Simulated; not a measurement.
SnO under strain — O-17 NMR of the central transition

Cell: a structure deposited in the COD, relaxed with PBE at fixed cell and then changed (z stretched by 2 %, ions relaxed).

```xyz
8
Lattice="2.5000 -2.8600 0.0000 2.5000 2.8600 0.0000 0.0000 0.0000 11.3424" Properties=species:S:1:pos:R:3 pbc="T T T"
Sn    0.0000    0.0000   -0.1836
Sn    0.0000    0.0000    5.4876
Sn    2.5000    0.0007    3.0985
Sn    2.5000   -0.0007    8.7697
O     3.7499   -1.4300    4.2931
O     1.2501    1.4300    9.9643
O     1.2501   -1.4300    4.2931
O     3.7499    1.4300    9.9643
```

Sites (sets of like atoms) are named by element and the number of their first atom in this list.

Method: Kohn–Sham DFT, PBE, plane waves and PAW, scalar-relativistic, 420 eV cutoff, Γ-centred 8×8×3 k-points, Fermi–Dirac smearing 0.02 eV.

O-17 has I = 5/2 and Q = -25.58 mb (Pyykkö 2018); at 7.05 T its Larmor frequency is ν₀ = 40.7 MHz. Only the quadrupole interaction is simulated: positions count from each site's isotropic chemical shift, and J coupling is left out, as are shift anisotropy and dipolar coupling, which fast spinning averages.

Simulated pattern of one O site (fast magic-angle spinning, Gaussian broadening 0.2 kHz):

```tsv
offset (kHz)	height
-3.883	0
-3.756	2
-3.630	7
-3.504	9
-3.377	10
-3.251	10
-3.124	10
-2.998	11
-2.872	16
-2.745	29
-2.619	38
-2.492	42
-2.366	48
-2.239	60
-2.113	88
-1.987	99
-1.860	83
-1.734	74
-1.607	71
-1.481	72
-1.355	75
-1.228	82
-1.102	98
-0.975	100
-0.849	82
-0.722	69
-0.596	62
-0.470	56
-0.343	51
-0.217	33
-0.090	8
0.036	0
```

(1) Which |C_Q| and η does the pattern imply?

Results:

(1) The pattern spans 3.52 kHz before broadening and its centre of gravity is at -1.52 kHz, which fixes P_Q; the places of the horns and steps fix η. That gives P_Q = 3.21 MHz, |C_Q| = 3.13 MHz and η = 0.41. The sign of C_Q can't be read from the pattern.

Without spin–orbit coupling (the program notes it for Sn) the gradients can shift by some per cent, and by up to a factor of two, as the program warns. The database positions were far from equilibrium, so the relaxed structure may not be the compound's real one.

Timing: the run behind this (8 atoms in its input) needed 64 s of wall time on one thread of Intel Xeon 6975P-C (Granite Rapids), with a peak memory of 0.6 GiB. Launch command: `dft run input.yaml --threads 1 --pin off --max-ram 3072MiB --backend cpu --events-out ev --progress --plain --runs-dir out`. The host was shared with other jobs. The program was a development build.
